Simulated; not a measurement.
The elements of this relaxed trial crystal are hidden behind letters.

```
lattice vectors (Å)
   6.4581   -2.2212    0.0000
   6.4581    2.2212    0.0000
  -0.3896    0.0000    2.7525
fractional positions
X 0.0000 0.0000 0.0000
Z 0.8007 0.8007 0.2083
Z 0.3988 0.3988 0.5903
Z 0.6012 0.6012 0.4097
Z 0.1993 0.1993 0.7917
```

The calculation used an electronic-structure code, DFT PBE, scalar-relativistic, plane waves, PAW. Cutoff 420 eV, Γ-centred 8×8×12 mesh (5-atom cell), Gaussian smearing of 0.10 eV, no spin polarisation.

| Item | Value |
| --- | --- |
| Space group | C2/m (No. 12) |
| Conventional cell | a = 12.916 Å, b = 4.442 Å, c = 2.780 Å, β = 98.1° |
| Volume per atom | 15.79 Å³ |
| Density | 9.08 g/cm³ |
| Formation energy | −0.10 eV/atom |
| Gap on the 8×8×12 mesh of the 5-atom cell | 0 eV (a metal) |

Energies are uncorrected and count from the elements' standard states at the same level.

Question: X is a d-block element of period 4 and Z is a d-block element of period 5. Which elements are they?

Answer: X = Ti, Z = Mo, so the formula is TiMo4. Density times volume gives a mean mass of 9.08 × 15.79/1.6605 = 86.3 u per atom, and this set has 86.3 u. Among the elements that the hints allow, noble gases aside, only these give it. Ti is surrounded by 6 Mo at 2.72–2.74 Å, 2 Ti at 2.78 Å and 6 Mo at 3.14–3.15 Å; Mo on its first site has 7 Mo at 2.70–2.78 Å, 1 Ti at 2.72 Å, 5 Mo at 3.14–3.18 Å and 1 Ti at 3.14 Å; Mo on its second site is surrounded by 6 Mo at 2.70–2.78 Å, 2 Ti at 2.74 Å, 2 Ti at 3.15 Å and 4 Mo at 3.16–3.22 Å.

Symmetry constrained the relaxation, so the result can be a saddle point. Another cell of the same search, in R-3m, lies 39 meV/atom lower, so this cell isn't the stable form at this level.

Wall time of the runs with 5 atoms in the input, where recorded: PBE single point, 26 s; PBE cell relaxation (3 runs), 44 s to 5.3 min each. They ran on one thread of Arm Neoverse V2. Launch command: `dft run input.yaml --threads 1 --pin off --max-ram 2560MiB --backend cpu --events-out ev --progress --plain --runs-dir out`. Each time covers all that its run computed. The hosts were shared, so the times are rough. The program was a development build.
